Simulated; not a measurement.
**CsBr: a single-point run**

Wanted: a converged single-point run for CsBr, and a check of what comes out. The structure is shown as the input types it. The cell is built on a prototype (rocksalt) and needn't be the phase found in nature.

Computed with an electronic-structure code (density functional or hybrid calculation with the settings of its input, plane waves (as first typed), unless a step's input says otherwise).

4 further runs of the same task are left out: 4 that didn't finish.

### 1 Starting point

Symmetry: Fm-3m, No. 225, cubic system. The conventional cell has a = 7.314 Å, b = 7.314 Å, c = 7.314 Å, α = 90.00°, β = 90.00°, γ = 90.00°. Cs (site symmetry m-3m) is surrounded by 6 Br at 3.66 Å. Br (site symmetry m-3m) is surrounded by 6 Cs at 3.66 Å.

Structure file:

```cif
data_structure
_symmetry_space_group_name_H-M 'P 1'
_symmetry_Int_Tables_number 1
_cell_length_a 5.1717
_cell_length_b 5.1717
_cell_length_c 5.1717
_cell_angle_alpha 60.000
_cell_angle_beta 60.000
_cell_angle_gamma 60.000
_cell_volume 97.81
loop_
_atom_site_label
_atom_site_type_symbol
_atom_site_fract_x
_atom_site_fract_y
_atom_site_fract_z
_atom_site_occupancy
Cs1 Cs 0.00000 0.00000 0.00000 1
Br1 Br 0.50000 0.50000 0.50000 1
```

### 2 Input and run

Contents of input.yaml:

```yaml
crystal:
  lattice:
    - [0.0, 3.6569616476, 3.6569616476]
    - [3.6569616476, 0.0, 3.6569616476]
    - [3.6569616476, 3.6569616476, 0.0]
  atoms:
    - { symbol: Cs, position: [0.0, 0.0, 0.0] }
    - { symbol: Br, position: [0.5, 0.5, 0.5] }
kpoints:
  mp_grid: { grid: [4, 4, 4] }
hamiltonian:
  xc: r2scan
scf:
  occupations: { method: fixed }
  n_extra_bands: 4
  max_iter: 60
output:
  forces: true
  stress: true
  eigenvalues: true
basis:
  ecutrho_ratio: 2
```

Command:

```console
> dft run input.yaml --threads 4 --pin off --max-ram 3686MiB --backend cpu --events-out ev --progress --plain --runs-dir out
```

What happens when this is run?

The program finished normally, with warnings (cutoff below recommended). Its log warns: «basis.ecutrho_ratio = 2 (ecutrho = 1000 eV) is below the records' recommended 2000 eV»

In the input, basis.ecutrho_ratio is 2. The grid or cutoff for the density and potential is too coarse for the wavefunction basis: a density holds Fourier components up to twice the waves' wavevector.

To check: delete basis.ecutrho_ratio (the default then holds).

Timing: of two timed runs behind this (inputs of 2 atoms), the shorter needed 1.4 s of wall time and the longer 1.6 s, on 4 threads (processor not recorded). Of these: r2SCAN single point, 1.4 s. The program was a development build.
